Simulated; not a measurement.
**Phonon spectrum of Ho2O3**

Method: DFT PBE, scalar-relativistic, plane waves, PAW, and for the lanthanide a 4f-in-core norm-conserving potential. Cutoff 690 eV, 6×6×4 k-points (Γ-centred), fixed occupations. No spin polarisation. Phonons by linear response, acoustic sum rule imposed.

Equilibrium structure at this level:
```
Ho O
1.0
     3.63992    0.00000    0.00000
    -1.81996    3.15226    0.00000
     0.00000    0.00000    5.85190
Ho O
2 3
Direct
  0.33333 0.66667 0.25085
  0.66667 0.33333 0.74915
  0.00000 0.00000 0.00000
  0.33333 0.66667 0.64557
  0.66667 0.33333 0.35443
```

The structure comes from a generated guess, relaxed at this level; another structure or a mixture of phases may lie lower. The q mesh is coarse, so values between its points are rough.

Force constants from linear response on a 2×2×1 q mesh.

Q: Is the structure dynamically stable on the q mesh?

A: Yes, on this mesh: no mode is imaginary. Between the mesh points the interpolation dips to 8i cm⁻¹.

Q: Give the frequencies (cm⁻¹) at the zone-boundary points of high symmetry (interpolated where a point lies off the q mesh).

A:
```
point                  q                                                 frequencies
    M  0.500 0.000 0.000  76 100 106 108 150 211 220 247 326 332 392 420 494 554 576
    K  0.333 0.333 0.000  71 104 104 135 135 188 253 253 292 373 373 448 526 526 541
    A  0.000 0.000 0.500      52 52 80 93 93 155 195 195 428 428 444 466 500 500 524
    L  0.500 0.000 0.500  70 103 103 116 148 203 246 260 288 354 389 393 493 536 606
    H  0.333 0.333 0.500   93 93 136 145 145 151 285 285 297 331 331 426 536 536 555
```

The lanthanide is trivalent by construction, without f bands, f moments or other valences.

Run time: the PBE phonon run behind this took 15 min (wall time) on one thread of AMD EPYC (Zen 3), with a peak memory of 1 GiB. The command was `dft run input.yaml --threads 1 --pin off --max-ram 2560MiB --backend cpu --events-out ev --progress --plain --runs-dir out`. The host was shared, and the program was a development build.
